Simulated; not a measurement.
**What settings do to one calculation: (001) slab of diamond, 6.2 Å thick as cut, bare faces**

unnamed code (PAW, plane waves), atoms fixed. The base input:

```yaml
crystal:
  lattice:
    - [3.553803, 3.553803, 0.000000]
    - [-3.553803, 3.553803, 0.000000]
    - [0.000000, 0.000000, 20.219155]
  atoms:
    - { symbol: C, position: [0.006414, 0.098694, 0.329263] }
    - { symbol: C, position: [0.974091, 0.988751, 0.521751] }
    - { symbol: C, position: [0.492359, 0.395219, 0.335861] }
    - { symbol: C, position: [0.515396, 0.518501, 0.524467] }
    - { symbol: C, position: [0.252064, 0.001288, 0.384217] }
    - { symbol: C, position: [0.288224, 0.007751, 0.571957] }
    - { symbol: C, position: [0.754819, 0.517933, 0.393825] }
    - { symbol: C, position: [0.755404, 0.515959, 0.563080] }
    - { symbol: C, position: [0.999968, 0.402152, 0.364260] }
    - { symbol: C, position: [0.022673, 0.485274, 0.526935] }
    - { symbol: C, position: [0.509443, 0.064702, 0.360609] }
    - { symbol: C, position: [0.511824, 0.008158, 0.518516] }
    - { symbol: C, position: [0.264956, 0.506618, 0.388154] }
    - { symbol: C, position: [0.247214, 0.476642, 0.563076] }
    - { symbol: C, position: [0.751181, 0.002221, 0.389135] }
    - { symbol: C, position: [0.738002, 0.017220, 0.562095] }
    - { symbol: C, position: [0.273828, 0.761447, 0.426627] }
    - { symbol: C, position: [0.249093, 0.745268, 0.615961] }
    - { symbol: C, position: [0.737389, 0.231369, 0.431419] }
    - { symbol: C, position: [0.763804, 0.250028, 0.614374] }
    - { symbol: C, position: [0.032990, 0.271053, 0.482764] }
    - { symbol: C, position: [0.996051, 0.321135, 0.670752] }
    - { symbol: C, position: [0.492141, 0.765500, 0.476613] }
    - { symbol: C, position: [0.511458, 0.641556, 0.671656] }
    - { symbol: C, position: [0.243823, 0.239318, 0.437899] }
    - { symbol: C, position: [0.262140, 0.234106, 0.608418] }
    - { symbol: C, position: [0.770230, 0.765973, 0.430038] }
    - { symbol: C, position: [0.752664, 0.754241, 0.606858] }
    - { symbol: C, position: [0.997427, 0.753879, 0.485329] }
    - { symbol: C, position: [0.000787, 0.652794, 0.638451] }
    - { symbol: C, position: [0.508734, 0.229062, 0.479129] }
    - { symbol: C, position: [0.503569, 0.406557, 0.633546] }
kpoints:
  mp_grid: { grid: [2, 2, 1] }
hamiltonian:
  xc: pbesol
scf:
  occupations: { method: fermi_dirac, width: 0.01 }
output:
  forces: true
  eigenvalues: true
  stress: true
  populations: true
  write_density: true
  write_potential: true
  elf: true
  volumetric_format: npy
```

Command:

```sh
dft run in.yaml --threads 8 --pin off --max-ram 13300MiB --runs-dir r --events-out ev --progress --plain
```

It converged in 10 iterations and 2.9 s of wall time on 8 threads of a Platinum 8488C processor, on a host shared with other runs; peak host memory 1.3 GiB; largest force component 9.28 eV/Å, pressure 0.36 GPa. The cutoff was the default, 420 eV. The base isn't a converged reference: it has few k points, and its atoms are unrelaxed, some of them close together. Each run below changes the keys shown and caps the iterations.

```csv
run,changed,ending,iterations,free energy less the base (meV per atom),rms change of forces (eV/Å),change of pressure (GPa),"wall time (s, shared host)"
1,"accuracy low (cutoff and grids as in the base), max_iter 60",converged,10,0.0,0.000,0.00,1.7 CPU
2,"occupations methfessel_paxton, mixing beta 1.5, max_iter 70",refused,–,–,–,–,–
3,"xc lda, max_iter 100",converged,11,other zero,0.214,-2.79,2.5 CPU
4,"xc_grid 1 (2 is the default), max_iter 100",converged,10,0.0,0.000,0.00,1.9 CPU
5,"occupations cold, xc pbe, max_iter 100",converged,12,other zero,0.122,2.15,2.9 CPU
6,max_iter 60,converged,10,0.0,0.000,0.00,2.1 CPU
7,"dispersion d4, max_iter 90",converged,10,other zero,0.060,-0.59,2 CPU
8,"initial_magnetization 1, max_iter 80",converged,26,0.0,0.000,0.00,10 CPU
```

«Other zero»: another functional, charge or dispersion term moves the zero of energy, so the difference says nothing of accuracy.

Which changes leave the result alone, and which of the same physical model moves the forces most?

The forces move by under 0.002 eV/Å in runs 1, 4, 6, 8. Among the runs with the same functional, charge and dispersion term, none moves them by over 0.01 eV/Å.

Why did some runs give no result?

- run 2: invalid value for `scf.mixing.beta`: must be finite and in (0, 1]; got 1.5

Hardware for the timed runs behind this: 8 threads of Intel Xeon Platinum 8488C. The machines were shared with other jobs. The program was a development build.
